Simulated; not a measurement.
**6 guesses for Zn₃Se and where they end**

Theory: DFT PBE, scalar-relativistic, plane waves, PAW. All cells share a 420 eV cutoff and Γ-centred k meshes spaced at most about 0.3 Å⁻¹ (about 0.25 or finer for metals, 2π included). No spin polarisation in the final relaxations.

Each guess was relaxed in cell and atoms at zero pressure, within the symmetry of its start. All energies are static (0 K, no zero-point motion). Coordination counts Zn atoms around Se (those within 1.25 times the shortest such distance or 1.15 times the sum of covalent radii, 1.27 where that leaves under three; the shortest distance is added where it exceeds 1.18 times the sum of covalent radii).

```csv
guess,made from,start group,V start (Å³/atom),end group,V end (Å³/atom),coordination at the end,gap on mesh (eV),E over the lowest end (meV/atom)
1,Ta3Au type,Pm-3n,18.2,?,?,?,?,?
2,Ti3Ga type,P6_3/mmc,19.5,P6_3/mmc,19.3,Se 6,0,0
3,Cu3Pd type,P4/mmm,17.0,P4/mmm,17.9,Se 12 from 2.9 Å,0,92
4,random cell,Im-3m,17.8,Im-3m,19.9,Se 6,0,86
5,Ti3Hg type,Pm-3m,18.3,Pm-3m,17.8,Se 12 from 2.9 Å,0,97
6,random cell,Pm-3m,20.8,Pm-3m (anti-ReO3),39.8,Se 6,0,553
```

Guess 1 as it starts:

```
CELL_PARAMETERS angstrom
5.26454 0.00000 0.00000
0.00000 5.26454 0.00000
0.00000 0.00000 5.26454
ATOMIC_POSITIONS crystal
Zn 0.25000 0.00000 0.50000
Zn 0.50000 0.75000 0.00000
Zn 0.75000 0.00000 0.50000
Zn 0.50000 0.25000 0.00000
Zn 0.00000 0.50000 0.75000
Zn 0.00000 0.50000 0.25000
Se 0.00000 0.00000 0.00000
Se 0.50000 0.50000 0.50000
```

Task: Predict the end of this guess and its energy over the lowest end.

Result: It ends in space group Pm-3n (No. 223), with a = 5.281 Å, 18.4 Å³/atom and no gap. It lies 160 meV/atom over the lowest end, above guess 5 and below guess 6. Counting Zn atoms around Se, this end has Se 12 from 3.0 Å and the lowest (guess 2) has Se 6.

```cif
data_structure
_symmetry_space_group_name_H-M 'Pm-3n'
_symmetry_Int_Tables_number 223
_cell_length_a 5.2814
_cell_length_b 5.2814
_cell_length_c 5.2814
_cell_angle_alpha 90.000
_cell_angle_beta 90.000
_cell_angle_gamma 90.000
_cell_volume 147.31
loop_
_atom_site_label
_atom_site_type_symbol
_atom_site_symmetry_multiplicity
_atom_site_Wyckoff_symbol
_atom_site_fract_x
_atom_site_fract_y
_atom_site_fract_z
_atom_site_occupancy
Zn1 Zn 6 c 0.25000 0.00000 0.50000 1
Se1 Se 2 a 0.00000 0.00000 0.00000 1
```

Energies over the elements count from the elements' standard structures at the same level, with no fitted energy shifts.

Task: Is the lowest end bound against the elements?

Result: No: its formation energy is +0.04 eV/atom. The separate elements lie lower, so it is unstable against them.

The k mesh leaves some 4 meV/atom of noise in the energy of each metallic cell. A magnetic state wasn't ruled out in cells without spin, among them Pm-3n. The reference form of Se is held partly by dispersion forces, which this level lacks. Cells relaxed within their symmetry can be saddle points. A lower structure may well exist outside this small set. Some types were kept out of the candidates beforehand, so the set may lack a known form.

Cost: 6 of the runs behind this (PBE cell relaxation; inputs of 4 to 8 atoms) took 26 s to 6.1 min of wall time each (median 69 s), on one thread of Arm Neoverse V2. Launch command: `dft run input.yaml --threads 1 --pin off --max-ram 2560MiB --backend cpu --events-out ev --progress --plain --runs-dir out`. The hosts were shared with other jobs. The program was a development build.
